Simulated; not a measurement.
Computed with DFT PBE, scalar-relativistic, plane waves, PAW. All cells share a 420 eV cutoff and Γ-centred k meshes spaced at most about 0.3 Å⁻¹ (about 0.25 or finer for metals, 2π included). No spin polarisation in the final relaxations.

Temperature and zero-point effects are left out.

Compare these two cells of Sb2TeO2, each relaxed at this level.

A.

Space group P4/mmm (No. 123). a = 3.848 Å, b = 3.848 Å, c = 7.585 Å, α = 90.00°, β = 90.00°, γ = 90.00°
```csv
atom,site,symmetry,x,y,z
Sb,2g,4mm,0.0000,0.0000,0.2510
Te,1d,4/mmm,0.5000,0.5000,0.5000
O,1a,4/mmm,0.0000,0.0000,0.0000
O,1c,4/mmm,0.5000,0.5000,0.0000
```

B.

Space group P4/mbm (No. 127). a = 8.816 Å, b = 8.816 Å, c = 3.264 Å, α = 90.00°, β = 90.00°, γ = 90.00°
```tsv
atom	site	symmetry	x	y	z
Sb	4g	m.2m	0.2242	0.2758	0.0000
Te	2a	4/m..	0.0000	0.0000	0.0000
O	4h	m.2m	0.8225	0.3225	0.5000
```

Question: Which form is favoured at zero pressure, and by what margin per atom?

Answer: B is lower, by 0.95 eV/atom. A has space group P4/mmm (No. 123), 22.5 Å³/atom and no gap on its mesh; B has space group P4/mbm (No. 127), 25.4 Å³/atom and no gap. The shortest distance is 1.90 Å (Sb–O) in A and 2.04 Å (Sb–O) in B. The lower one is the more open, so pressure narrows the difference. In A, around Sb lie 1 O at 1.90 Å, 4 Te at 3.31 Å and 4 O at 3.32 Å; Te has 8 Sb at 3.31 Å, 2 O at 3.79 Å and 4 Te at 3.85 Å; O on its first site has 2 Sb at 1.90 Å and 4 O at 2.72 Å; 1 more site not described. In B, around Sb lie 2 O at 2.04 Å and 2 Te at 3.13 Å; around Te lie 4 Sb at 3.13 Å, 2 Te at 3.26 Å and 8 O at 3.63 Å; O has 2 Sb at 2.04 Å, 2 O at 3.26 Å and 4 Te at 3.63 Å. Both come from invented guesses. A third cell relaxed alike, in I4/mmm, lies 166 meV/atom below the lower of the two.

Spin–orbit coupling, which can matter for Sb and Te, is left out. O stands nearly free of neighbours here, and without spin polarisation the energy of such atoms comes out too high. Cells relaxed within their symmetry can be saddle points.

Run times: 3 of the runs behind this (PBE cell relaxation; inputs of 5 to 10 atoms) needed 1.7 to 6.9 min of wall time each, on one thread of Arm Neoverse V1. Launch command: `dft run input.yaml --threads 1 --pin off --max-ram 2560MiB --backend cpu --events-out ev --progress --plain --runs-dir out`. The hosts were shared, and the program was a development build.
